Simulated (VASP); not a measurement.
Crystal: VS2.

```
V S
1.0
     3.46416    0.00000    0.00000
    -1.73208    3.00005    0.00000
     0.00000    0.00000    5.58840
V S
1 2
Direct
  0.00000 0.00000 0.00000
  0.33333 0.66667 0.25200
  0.66667 0.33333 0.74800
```

The cell was built by a generator and isn't the measured one.

```yaml
Program: VASP 6.6.1
Task: relaxation of cell and atoms
Functional: PBEsol
Potentials_or_basis: VASP PAW PBE potentials, release 64 (V_sv, S)
Cutoff: 600 eV
k_mesh: 7 × 7 × 4
Occupations: fermi-dirac, width 0.05 eV
Spin: collinear spin, ferromagnetic start
Starting_moments: "[2.0, 0.0, 0.0] μB"
```

At the start: pressure -12.1 GPa; volume 19.36 Å³/atom.

Task: Where does the relaxation end?

Result: Over 11 steps the energy falls by 179.0 meV/atom and the volume is 16.06 Å³/atom (-17.0 %); space group P-3m1 (No. 164, to 0.05 Å); moment 0.10 μB per cell.

Step by step:
| step | energy change (eV) | largest force (eV/Å) | pressure (GPa) | volume (Å³) |
| --- | --- | --- | --- | --- |
| 1 | 0.0000 | 0.8725 | -12.09 | 58.08 |
| 2 | -0.1835 | 2.4009 | 12.91 | 46.62 |
| 3 | -0.3518 | 0.8479 | -0.09 | 50.83 |
| 4 | -0.4959 | 0.4558 | 0.20 | 49.16 |
| 5 | -0.5358 | 0.1126 | 0.77 | 47.99 |
| 6 | -0.5361 | 0.0666 | 0.90 | 47.84 |
| 7 | -0.5361 | 0.0870 | 0.88 | 47.90 |
| 8 | -0.5349 | 0.1511 | -1.26 | 48.63 |
| 9 | -0.5370 | 0.0066 | 0.03 | 48.18 |
| 10 | -0.5370 | 0.0071 | -0.01 | 48.19 |
| 11 | -0.5371 | 0.0200 | -0.01 | 48.19 |

Final structure:
```xyz
3
Lattice="3.1270 0.0000 0.0000 -1.5635 2.7081 0.0000 0.0000 0.0000 5.6906" Properties=species:S:1:pos:R:3 pbc="T T T"
V     0.0000    0.0000    0.0000
S     0.0000    1.8054    1.4658
S     1.5635    0.9027    4.2248
```

Caveat: the volume moved by over 15 % at a fixed basis, so the end points are rough; the PAW data sets were made with another functional, which shifts forces and pressure a little.

Cost: the PBEsol cell relaxation behind this (3 atoms in its input) took 10 min of wall time on one MPI rank of Intel Xeon Platinum 8488C (Sapphire Rapids). The command was `mpirun -np 1 vasp_std > vasp.out`. The host was shared with other jobs, which can slow a run.
